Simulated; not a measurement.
Settings compared: Cu2SnHgS4

input.yaml:

```yaml
crystal:
  lattice:
    - [0.0, 5.589288, 0.0]
    - [5.589288, 0.0, 0.0]
    - [2.794644, 2.794644, -5.474362]
  atoms:
    - { symbol: Sn, position: [0.5, 0.5, 0.0] }
    - { symbol: S, position: [0.3973, 0.3973, 0.7236] }
    - { symbol: S, position: [0.6027, 0.1209, 0.2764] }
    - { symbol: S, position: [0.8791, 0.8791, 0.7236] }
    - { symbol: S, position: [0.1209, 0.6027, 0.2764] }
    - { symbol: Cu, position: [0.75, 0.25, 0.5] }
    - { symbol: Cu, position: [0.25, 0.75, 0.5] }
    - { symbol: Hg, position: [0.0, 0.0, 0.0] }
  symmetry: { tolerance: 0.0003 }
kpoints:
  mp_grid: { grid: [4, 4, 4], shift: [0, 0, 0] }
magnetization:
  spin_polarized: false
scf:
  occupations: { method: fermi_dirac }
hamiltonian:
  pseudopotentials: { kind: paw }
  xc: pbe
basis:
  ecutwfc: 420
output:
  forces: true
  stress: true
  eigenvalues: true
  write_density: true
  write_potential: true
  elf: true
  volumetric_format: npy
```

Launch command:

```bash
dft run input.yaml --threads 1 --pin off --max-ram 2560MiB --backend cpu --events-out ev --progress --plain --runs-dir out
```

Origin of the cell: a known structure type with other elements, at an estimated volume, so it need not be a known compound.

The smearing width isn't typed, so it takes its default of 0.1 eV.

Output of this run (shortened):

```
Pseudopotentials: kind: paw
Pseudopotential: Sn, paw, valence charge 14, recommended cutoff 420 eV (normal), Sn.paw
Pseudopotential: S, paw, valence charge 6, recommended cutoff 420 eV (normal), S.paw
Pseudopotential: Cu, paw, valence charge 19, recommended cutoff 420 eV (normal), Cu.paw
Pseudopotential: Hg, paw, valence charge 20, recommended cutoff 420 eV (normal), Hg.paw
Functional definition: PBE
  exchange = pbe_x(kappa = kappa, mu = beta*pi^2/3)
  correlation = pbe_c(beta = beta)
Crystal: 8 atoms, lattice volume = 171.020 Å³
Basis set: ecut = 420 eV, 3347 PW (Γ), exchange–correlation on 80×80×96 points (8 copies of the dense FFT grid, shifted against one another)
Bands: 58, of which v1, the nominal top of the filled ones, is band 48 counted from 1 (47 counted from 0)
Symmetry: 8 space group operations
[… 10 lines left out …]
Initial density: superposition of atomic densities (neutral atoms: chi_scale 0, normalization atom), corrected by the library's trained network
Functional: x = pbe(κ = 0.804, μ = 0.219515), c = pbe(β = 0.066725)
SCF iter   1: F=—  HF=-36698.591034 eV  Δρ=1.13e-3  dr2=1.63e-3  defer=4
SCF iter   2: F=—  HF=-36698.592279 eV  Δρ=1.39e-3  dr2=1.89e-3  defer=4
SCF iter   3: F=—  HF=-36698.591985 eV  Δρ=2.74e-4  dr2=1.03e-4  defer=4
SCF iter   4: F=—  HF=-36698.592164 eV  Δρ=9.18e-5  dr2=1.27e-5  defer=4
SCF iter   5: F=—  HF=-36698.592193 eV  Δρ=4.32e-5  dr2=3.31e-6  defer=4
SCF iter   6: F=—  HF=-36698.592194 eV  Δρ=1.13e-5  dr2=3.02e-7  defer=4
SCF iter   7: F=—  HF=-36698.592194 eV  Δρ=1.03e-5  dr2=1.39e-7
SCF iter   8: F=-36698.592194 eV  HF=-36698.592194 eV  Δρ=1.04e-6  dr2=2.44e-9
SCF 1 converged in 8 iterations: F = -36698.592194 eV  dr2 = 2.44e-9
SCF converged after 8 iterations
Free energy (F): -36698.592194 eV
Harris-Foulkes:  -36698.592194 eV  (|F-HF|=8.51e-10)
Internal energy: -36698.577237 eV  (E = F + TS)
E sigma→0 (E₀):  -36698.584715 eV
Entropy (-TS):   -0.014958 eV (-1.870 meV/atom)
Fermi energy:    8.754293 eV
--- Per-component energies (eV) ---
  E_band       = -1592.423310
  E_kinetic    = 1817.848593
  E_local      = -16244.997619  (includes V_loc(G=0)·N_el)
  E_nonlocal   = 951.182700
  E_hartree    = 7283.492081
  E_xc         = -1166.733823
  E_vxc        = -934.588982  (∫ρ·V_xc dr)
  E_paw        = -19824.376151  (= ΣΔE_a)
  E_vpaw       = -1748.855518  (= ΣTr[D̂ρ^β])
  E_aug_tail   = 0.001498  (compensation charges beyond the density's cutoff)
  E_ewald      = -9514.994514
  E_smearing   = -0.014958  (= −TS)
  Σ components = -36698.592194   (vs F -36698.592194, Δ=0.00e0)
--- Forces (eV/Å), atoms counted from 1 ---
  atom   1  Sn    -0.000000     0.000000     0.000000
  atom   2  S     -0.051043    -0.051043     0.442306
  atom   3  S     -0.051043     0.051043    -0.442306
  atom   4  S      0.051043     0.051043     0.442306
  atom   5  S      0.051043    -0.051043    -0.442306
  atom   6  Cu    -0.000000     0.000000     0.000000
  atom   7  Cu    -0.000000    -0.000000     0.000000
  atom   8  Hg    -0.000000     0.000000     0.000000
  max |Σ_I F_I| component: 5.55e-17 eV/Å
--- Stress (GPa, compression-positive) ---
        2.141645       0.000000       0.000000
        0.000000       2.141645       0.000000
        0.000000       0.000000       2.580763
  P = ⅓ Tr σ = 2.2880 GPa (22.880 kbar)
```

The same input was run again with these changes:

1. `crystal.symmetry` { tolerance: 0.0003 } → { detect: false }
2. `scf.lower_state_search` default → "off"
3. `scf.mixing.algorithm` default → anderson; `scf.mixing.beta` default → 0.9; `scf.mixing.ndim` default → 4
4. `basis.ENCUT` default → 400; `scf.max_iter` default → 50

| run | end | SCF iterations | P (GPa) | max force component (eV/Å) | gap on mesh (eV) | moment (μB) | ΔE(σ→0) (meV/atom) |
| --- | --- | --- | --- | --- | --- | --- | --- |
| base | converged | 8 | 2.29 | 0.442 | – | – | 0 |
| 1 | converged | 9 | 2.29 | 0.442 | – | – | 0.00 |
| 2 | converged | 8 | 2.29 | 0.442 | – | – | 0.00 |
| 3 | converged | 9 | 2.29 | 0.442 | – | – | 0.00 |
| 4 | input refused | 0 | – | – | – | – | – |

Energies are compared only where functional, datasets, charge and starting cell are the same.

Caveats of the base run: no moments, though an odd count or open d shells may carry them; no spin-orbit coupling, though heavy elements are present; the k mesh is coarse if the cell is a metal.

The base run took 6 s of wall time on 1 CPU thread(s) of a shared host, from the program's own first density.
